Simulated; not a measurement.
Theory: DFT PBE, scalar-relativistic, plane waves, PAW. All cells share a 420 eV cutoff and Γ-centred k meshes spaced about 0.3 Å⁻¹ or finer (0.25 for metals, 2π included). No spin polarisation in the final relaxations.

Temperature and zero-point effects are left out. All come from trial cells, and lower structures may exist.

Question: These unrelaxed guesses for ZnCd₂SeS₂ are each relaxed within their symmetry. Order them by the energy at which they end, lowest first.
A.

```cif
data_structure
_symmetry_space_group_name_H-M 'P3m1'
_symmetry_Int_Tables_number 156
_cell_length_a 3.9560
_cell_length_b 3.9560
_cell_length_c 9.6910
_cell_angle_alpha 90.000
_cell_angle_beta 90.000
_cell_angle_gamma 120.000
_cell_volume 131.34
loop_
_atom_site_label
_atom_site_type_symbol
_atom_site_symmetry_multiplicity
_atom_site_Wyckoff_symbol
_atom_site_fract_x
_atom_site_fract_y
_atom_site_fract_z
_atom_site_occupancy
Zn1 Zn 1 a 0.00000 0.00000 0.00000 1
Cd1 Cd 1 b 0.33333 0.66667 0.33333 1
Cd2 Cd 1 c 0.66667 0.33333 0.66667 1
Se1 Se 1 b 0.33333 0.66667 0.58333 1
S1 S 1 c 0.66667 0.33333 0.91667 1
S2 S 1 a 0.00000 0.00000 0.25000 1
```

B.

```cif
data_structure
_symmetry_space_group_name_H-M 'I-4m2'
_symmetry_Int_Tables_number 119
_cell_length_a 3.9560
_cell_length_b 3.9560
_cell_length_c 16.7850
_cell_angle_alpha 90.000
_cell_angle_beta 90.000
_cell_angle_gamma 90.000
_cell_volume 262.68
loop_
_atom_site_label
_atom_site_type_symbol
_atom_site_symmetry_multiplicity
_atom_site_Wyckoff_symbol
_atom_site_fract_x
_atom_site_fract_y
_atom_site_fract_z
_atom_site_occupancy
Zn1 Zn 2 a 0.00000 0.00000 0.00000 1
Cd1 Cd 4 e 0.00000 0.00000 0.33333 1
Se1 Se 2 d 0.50000 0.00000 0.25000 1
S1 S 4 f 0.00000 0.50000 0.08333 1
```

C.

```cif
data_structure
_symmetry_space_group_name_H-M 'Imm2'
_symmetry_Int_Tables_number 44
_cell_length_a 3.9560
_cell_length_b 11.8700
_cell_length_c 5.5950
_cell_angle_alpha 90.000
_cell_angle_beta 90.000
_cell_angle_gamma 90.000
_cell_volume 262.73
loop_
_atom_site_label
_atom_site_type_symbol
_atom_site_symmetry_multiplicity
_atom_site_Wyckoff_symbol
_atom_site_fract_x
_atom_site_fract_y
_atom_site_fract_z
_atom_site_occupancy
Zn1 Zn 2 a 0.00000 0.00000 0.00000 1
Cd1 Cd 4 d 0.00000 0.33333 0.00000 1
Se1 Se 2 b 0.50000 0.00000 0.25000 1
S1 S 4 d 0.50000 0.33333 0.25000 1
```

Answer: C (ends in Imm2, 0 meV/atom), B (ends in I-4m2, 11 meV/atom), A (ends in P3m1, 29 meV/atom).

With atoms moved at random, Imm2 came back. Without a clear test, and held by symmetry: I-4m2 and P3m1.

Some types were kept out of the candidates beforehand, so the set may lack a known form.

Cost: 6 of the runs behind this (PBE cell relaxation; inputs of 6 atoms) took 25 s to 3.4 min of wall time each (median 65 s), on one thread of Intel Xeon Platinum 8488C (Sapphire Rapids). Launch command: `dft run input.yaml --threads 1 --pin off --max-ram 2560MiB --backend cpu --events-out ev --progress --plain --runs-dir out`. The hosts were shared, and the program was a development build.
